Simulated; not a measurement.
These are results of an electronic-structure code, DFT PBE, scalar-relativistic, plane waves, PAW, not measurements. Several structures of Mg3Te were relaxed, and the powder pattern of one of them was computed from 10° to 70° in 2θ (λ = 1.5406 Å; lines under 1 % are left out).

Cu Kα1 powder pattern (kinematic, no thermal factors).
| 2θ (°) | relative intensity |
| --- | --- |
| 18.64 | 51 |
| 20.45 | 21 |
| 26.47 | 22 |
| 27.80 | 39 |
| 33.68 | 100 |
| 37.79 | 36 |
| 41.59 | 14 |
| 42.45 | 12 |
| 43.34 | 12 |
| 45.93 | 10 |
| 47.56 | 18 |
| 49.98 | 8 |
| 54.51 | 12 |
| 57.44 | 21 |
| 58.12 | 2 |
| 58.83 | 5 |
| 60.94 | 8 |
| 61.60 | 4 |
| 62.28 | 4 |
| 65.63 | 28 |
| 67.64 | 3 |

Problem. Which structure gives it?
A.

```cif
data_structure
_symmetry_space_group_name_H-M 'Im-3m'
_symmetry_Int_Tables_number 229
_cell_length_a 6.1451
_cell_length_b 6.1451
_cell_length_c 6.1451
_cell_angle_alpha 90.000
_cell_angle_beta 90.000
_cell_angle_gamma 90.000
_cell_volume 232.05
loop_
_atom_site_label
_atom_site_type_symbol
_atom_site_symmetry_multiplicity
_atom_site_Wyckoff_symbol
_atom_site_fract_x
_atom_site_fract_y
_atom_site_fract_z
_atom_site_occupancy
Mg1 Mg 6 b 0.50000 0.00000 0.00000 1
Te1 Te 2 a 0.00000 0.00000 0.00000 1
```

B.

```cif
data_structure
_symmetry_space_group_name_H-M 'P4/mmm'
_symmetry_Int_Tables_number 123
_cell_length_a 4.7574
_cell_length_b 4.7574
_cell_length_c 4.3398
_cell_angle_alpha 90.000
_cell_angle_beta 90.000
_cell_angle_gamma 90.000
_cell_volume 98.22
loop_
_atom_site_label
_atom_site_type_symbol
_atom_site_symmetry_multiplicity
_atom_site_Wyckoff_symbol
_atom_site_fract_x
_atom_site_fract_y
_atom_site_fract_z
_atom_site_occupancy
Mg1 Mg 2 e 0.00000 0.50000 0.50000 1
Mg2 Mg 1 c 0.50000 0.50000 0.00000 1
Te1 Te 1 a 0.00000 0.00000 0.00000 1
```

C.

```cif
data_structure
_symmetry_space_group_name_H-M 'Pm-3m'
_symmetry_Int_Tables_number 221
_cell_length_a 5.8069
_cell_length_b 5.8069
_cell_length_c 5.8069
_cell_angle_alpha 90.000
_cell_angle_beta 90.000
_cell_angle_gamma 90.000
_cell_volume 195.81
loop_
_atom_site_label
_atom_site_type_symbol
_atom_site_symmetry_multiplicity
_atom_site_Wyckoff_symbol
_atom_site_fract_x
_atom_site_fract_y
_atom_site_fract_z
_atom_site_occupancy
Mg1 Mg 3 d 0.50000 0.00000 0.00000 1
Te1 Te 1 a 0.00000 0.00000 0.00000 1
```

Solution. B. Its strongest line, at 2θ = 33.68°, has d = λ/(2 sin θ) = 2.659 Å and is the (1 1 1) reflection of the conventional P4/mmm cell with a = 4.757 Å, c = 4.340 Å. The others have their strongest lines at 20.4° (A); 15.2° (C).

The cells needn't be stable.
